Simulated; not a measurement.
An input:

```yaml
crystal:
  lattice:
    - [4.4851817216, 0.0, 0.0]
    - [-2.2425908608, 3.8842813115, 0.0]
    - [0.0, 0.0, 2.4139656014]
  atoms:
    - { symbol: V, position: [0.0, 1.0, 0.0] }
    - { symbol: V, position: [0.3333333333, 0.6666666667, 0.5] }
    - { symbol: V, position: [0.6666666667, 0.3333333333, 0.5] }
hamiltonian:
  xc: rpbe
  pseudopotentials:
    kind: paw
    paw:
      V: "pseudopotentials/V.paw"
basis:
  ecutwfc: 420
  fft_grid_basis: typed
kpoints:
  mp_grid: { grid: [9, 9, 15], shift: [0, 0, 0] }
magnetization:
  spin_polarized: false
scf:
  occupations: { method: fermi_dirac, width: 0.1 }
  lower_state_search: "off"
output:
  stress: true
```

and its output:

```
Engine: dft, x86_64-unknown-linux-gnu
Pseudopotentials: kind: paw
Pseudopotential: V, paw, valence charge 13, recommended cutoff 420 eV (normal) 
Functional definition: RPBE
  parameter kappa = 0.804
  parameter beta = 0.06672455060314922
  exchange = rpbe_x(kappa = kappa, mu = beta*pi^2/3)
  correlation = pbe_c(beta = beta)
Crystal: 3 atoms, lattice volume = 42.055 Å³
Basis set: ecut = 420 eV, 819 PW (Γ)
Bands: 24, of which v1, the nominal top of the filled ones, is band 20 counted from 1 (19 counted from 0)
Symmetry: 24 space group operations
Space group: P6/mmm (ITA 191), of the structure as read, at distance tolerance 3.5e-5 Å
k-points: 96 of 1215
Non-local potential: V, projectors of the file, l = 0: 3, l = 1: 2, l = 2: 3, l = 3: 1
PAW form: soft (Blöchl's): semilocal exchange-correlation on the pseudo side does not see the compensation charge
PAW frozen core: V, regenerated for the run's functional, and the local potential with it (the file was generated under x = pbe(κ = 0.804, μ = 0.2195149727645171), c = pbe(β = 0.06672455060314922))
PAW one-centre angular grid: V, 590 points (default); XC on 64 Gauss nodes
Initial density: superposition of atomic densities (neutral atoms: chi_scale 0, normalization atom), corrected by the library's trained network
Initial wavefunctions: pseudopotential atomic-orbital guess
Functional: x = rpbe, c = pbe(β = 0.06672455060314922)
SCF iter   1: F=—  HF=-8750.150061 eV  |F-HF|=—  |Δ(HF+E_count)|=         —  Δρ=8.02e-3  dr2=2.21e-2  ethr=1.77e-3  ⟨swp⟩=3.3  Hψ=7279  notcnv=0
SCF iter   2: F=—  HF=-8750.150189 eV  |F-HF|=—  |Δ(HF+E_count)|=   1.29e-4  Δρ=4.84e-3  dr2=8.56e-3  ethr=5.67e-5  ⟨swp⟩=1.0  Hψ=3072  notcnv=0
SCF iter   3: F=—  HF=-8750.150473 eV  |F-HF|=—  |Δ(HF+E_count)|=   2.83e-4  Δρ=9.67e-4  dr2=2.83e-4  ethr=2.20e-5  ⟨swp⟩=1.9  Hψ=2519  notcnv=0
SCF iter   4: F=—  HF=-8750.150394 eV  |F-HF|=—  |Δ(HF+E_count)|=   7.86e-5  Δρ=1.79e-4  dr2=8.87e-6  ethr=7.26e-7  ⟨swp⟩=2.8  Hψ=4620  notcnv=0
SCF iter   5: F=—  HF=-8750.150398 eV  |F-HF|=—  |Δ(HF+E_count)|=   4.23e-6  Δρ=4.26e-5  dr2=4.25e-7  ethr=2.27e-8  ⟨swp⟩=2.9  Hψ=4503  notcnv=0
SCF iter   6: F=-8750.150398 eV  HF=-8750.150398 eV  |F-HF|=1.62e-8  |Δ(HF+E_count)|=   1.88e-7  Δρ=1.22e-5  dr2=4.16e-8  ethr=2.56e-10  ⟨swp⟩=4.0  Hψ=7268  notcnv=0
SCF 1 converged in 6 iterations: F = -8750.150398 eV  dr2 = 4.16e-8
SCF converged after 6 iterations
Free energy (F): -8750.150398 eV
Harris-Foulkes:  -8750.150398 eV  (|F-HF|=1.62e-8)
Internal energy: -8750.022086 eV  (E = F + TS)
E sigma→0 (E₀):  -8750.086242 eV
Entropy (-TS):   -0.128313 eV (-42.771 meV/atom)
Fermi energy:    16.098945 eV
--- Per-component energies (eV) ---
  E_band       = -461.725137
  E_kinetic    = 1007.116873
  E_local      = -2791.879336  (includes V_loc(G=0)·N_el)
  E_nonlocal   = -139.579729
  E_hartree    = 1274.827747
  E_xc         = -391.186539
  E_vxc        = -494.982934  (∫ρ·V_xc dr)
  E_paw        = -3351.200117  (= ΣΔE_a)
  E_vpaw       = -592.069096  (= ΣTr[D̂ρ^β])
  E_aug_tail   = 0.000808  (compensation charges beyond the density's cutoff)
  E_ewald      = -4357.966239
  E_core_change = -0.155554  (= ΣΔE_core)
  E_smearing   = -0.128313  (= −TS)
  E_closure    = -0.000000  (closes the sum)
  Σ components = -8750.150398   (vs F -8750.150398, Δ=0.00e0)
--- Stress (GPa, compression-positive) ---
       -0.250404       0.000000      -0.000000
        0.000000      -0.250404       0.000000
       -0.000000       0.000000       0.083100
  P = ⅓ Tr σ = -0.1392 GPa (-1.392 kbar)
```

Time and hardware: the RPBE equation of state behind this (3 atoms in its input) took 3.5 s (wall time) on 2 threads (processor not recorded). The program was a development build.
